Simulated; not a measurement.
Structure relaxation of TiRh

Theory: DFT PBE, scalar-relativistic, plane waves, PAW. Cutoff 420 eV, Γ-centred k mesh, Gaussian smearing, no spin polarisation in the final step.

TiRh was placed on the nickel arsenide structure type (P6_3/mmc, No. 194), with Ti in place of Ni, Rh in place of As, at a guessed volume.

```
Ti Rh
1.0
     3.60816    0.00000    0.00000
    -1.80408    3.12476    0.00000
     0.00000    0.00000    5.15452
Ti Rh
2 2
Direct
  0.00000 0.00000 0.00000
  0.00000 0.00000 0.50000
  0.33333 0.66667 0.25000
  0.66667 0.33333 0.75000
```

Cell and atoms relax at zero pressure; the relaxation can't lower the symmetry of the start. After a coarse first stage the cell is made exact in the group found at 0.06 Å.

The zero of energy is the elements' standard structures at the same level; no fitted shifts are applied.

Q: What does it relax into?

A: It keeps P6_3/mmc (No. 194), but not the shape of the type it started on. Conventional cell: a = 3.008 Å, c = 7.906 Å. Around Ti lie 6 Rh at 2.63 Å and 6 Ti at 3.01 Å; Rh is coordinated by 6 Ti at 2.63 Å and 6 Rh at 3.01 Å.

```xyz
4
Lattice="3.0075 0.0000 0.0000 -1.5038 2.6046 0.0000 0.0000 0.0000 7.9064" Properties=species:S:1:pos:R:3 pbc="T T T"
Ti    0.0000    0.0000    0.0000
Ti    0.0000    0.0000    3.9532
Rh    0.0000    1.7364    1.9766
Rh    1.5038    0.8682    5.9298
```

Q: What are its volume, energy, density and gap?

A: The volume per atom is 15.48 Å³. The density is 8.08 g/cm³ and the energy over the elements is -0.52 eV/atom. The gap on the 18×18×6 mesh is 0 eV (a metal).

The final run used a 18×18×6 mesh on its 4-atom cell and 0.10 eV smearing. For metals, differences of a few meV/atom aren't resolved. A structure relaxed within its symmetry needn't be a true minimum.

Cost: 3 runs of about 1.3 core-minutes in all, on Intel Xeon 6975P-C (Granite Rapids) (shared hosts).